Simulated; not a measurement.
An input:

```yaml
crystal:
  lattice:
    - [2.9904154326, -1.7803105115, 0.1722548513]
    - [2.9904154326, 1.7803105115, 0.1722548513]
    - [-1.2231336987, 0.0, 6.6948962578]
  atoms:
    - { symbol: F, position: [0.9217777019, 0.5857884117, 0.0939778158] }
    - { symbol: F, position: [0.4142115883, 0.0782222981, 0.4060221842] }
    - { symbol: F, position: [0.0782222981, 0.4142115883, 0.9060221842] }
    - { symbol: F, position: [0.5857884117, 0.9217777019, 0.5939778158] }
hamiltonian:
  xc: pbesol
  pseudopotentials:
    kind: paw
    paw:
      F: "pseudopotentials/F.paw"
basis:
  ecutwfc: 420
  fft_grid_basis: typed
kpoints:
  mp_grid: { grid: [9, 9, 4], shift: [0, 0, 0] }
magnetization:
  spin_polarized: false
scf:
  occupations: { method: fermi_dirac, width: 0.05 }
  lower_state_search: "off"
output:
  stress: true
```

and its output:

```
Warning: the record states the generating functional pbe (its physics header spells it `PBE`), which answers neither for hamiltonian.xc's functional nor for the pbesol family's — results may be inconsistent (PPs are generated against a specific XC)
Engine: dft, aarch64-unknown-linux-gnu
Pseudopotentials: kind: paw
Pseudopotential: F, paw, valence charge 7, recommended cutoff 420 eV (normal) 
Functional definition: PBEsol
  exchange = pbesol_x
  correlation = pbesol_c
Crystal: 4 atoms, lattice volume = 72.036 Å³
Basis set: ecut = 420 eV, 1395 PW (Γ)
Bands: 18, of which v1, the nominal top of the filled ones, is band 14 counted from 1 (13 counted from 0)
Symmetry: 4 space group operations
Space group: C2/c (ITA 15), of the structure as read, at distance tolerance 4.2e-5 Å
k-points: 95 of 324
Non-local potential: F, projectors of the file, l = 0: 2, l = 1: 2, l = 2: 1
PAW form: soft (Blöchl's): semilocal exchange-correlation on the pseudo side does not see the compensation charge
PAW frozen core: F, regenerated for the run's functional, and the local potential with it (the file was generated under x = pbe(κ = 0.804, μ = 0.2195149727645171), c = pbe(β = 0.06672455060314922))
PAW one-centre angular grid: F, 110 points (default); XC on 64 Gauss nodes
Initial density: superposition of atomic densities (neutral atoms: chi_scale 0, normalization atom), corrected by the library's trained network
Initial wavefunctions: pseudopotential atomic-orbital guess
Functional: x = pbesol(κ = 0.804, μ = 0.12345679012345678), c = pbesol(β = 0.046)
SCF iter   1: F=—  HF=-3190.647326 eV  |F-HF|=—  |Δ(HF+E_count)|=         —  Δρ=8.97e-3  dr2=2.75e-2  ethr=1.77e-3  ⟨swp⟩=4.8  Hψ=7898  notcnv=0
SCF iter   2: F=—  HF=-3190.638162 eV  |F-HF|=—  |Δ(HF+E_count)|=   9.16e-3  Δρ=1.71e-3  dr2=9.67e-4  ethr=9.82e-5  ⟨swp⟩=2.7  Hψ=4001  notcnv=0
SCF iter   3: F=—  HF=-3190.638405 eV  |F-HF|=—  |Δ(HF+E_count)|=   2.43e-4  Δρ=5.80e-4  dr2=7.70e-5  ethr=3.45e-6  ⟨swp⟩=2.1  Hψ=2651  notcnv=0
SCF iter   4: F=—  HF=-3190.638540 eV  |F-HF|=—  |Δ(HF+E_count)|=   1.35e-4  Δρ=4.68e-5  dr2=1.41e-6  ethr=2.75e-7  ⟨swp⟩=2.7  Hψ=3330  notcnv=0
SCF iter   5: F=—  HF=-3190.638542 eV  |F-HF|=—  |Δ(HF+E_count)|=   2.31e-6  Δρ=1.42e-5  dr2=1.25e-7  ethr=5.05e-9  ⟨swp⟩=2.7  Hψ=2760  notcnv=0
SCF iter   6: F=-3190.638542 eV  HF=-3190.638542 eV  |F-HF|=5.41e-9  |Δ(HF+E_count)|=   3.53e-7  Δρ=1.64e-6  dr2=2.01e-9  ethr=3.57e-10  ⟨swp⟩=3.3  Hψ=4786  notcnv=0
SCF 1 converged in 6 iterations: F = -3190.638542 eV  dr2 = 2.01e-9
SCF converged after 6 iterations
Free energy (F): -3190.638542 eV
Harris-Foulkes:  -3190.638542 eV  (|F-HF|=5.41e-9)
Internal energy: -3190.638542 eV  (E = F + TS)
E sigma→0 (E₀):  -3190.638542 eV
Fermi energy:    -2.583120 eV
--- Per-component energies (eV) ---
  E_band       = -347.342228
  E_kinetic    = 806.852653
  E_local      = -3006.336379  (includes V_loc(G=0)·N_el)
  E_nonlocal   = 294.967697
  E_hartree    = 1104.718554
  E_xc         = -307.462955
  E_vxc        = -396.002183  (∫ρ·V_xc dr)
  E_paw        = -769.041438  (= ΣΔE_a)
  E_vpaw       = -256.269002  (= ΣTr[D̂ρ^β])
  E_aug_tail   = 0.008079  (compensation charges beyond the density's cutoff)
  E_ewald      = -1314.514524
  E_core_change = 0.169771  (= ΣΔE_core)
  E_smearing   = -0.000000  (= −TS)
  E_closure    = -0.000000  (closes the sum)
  Σ components = -3190.638542   (vs F -3190.638542, Δ=0.00e0)
--- Stress (GPa, compression-positive) ---
        0.045268       0.000000       0.034171
        0.000000       0.036837       0.000000
        0.034169       0.000000      -0.002088
  P = ⅓ Tr σ = 0.0267 GPa (0.267 kbar)
```

The PBEsol equation of state behind this (4 atoms in its input) took 2.4 s of wall time on 2 threads of Arm Neoverse V1. The host was shared, and the program was a development build.
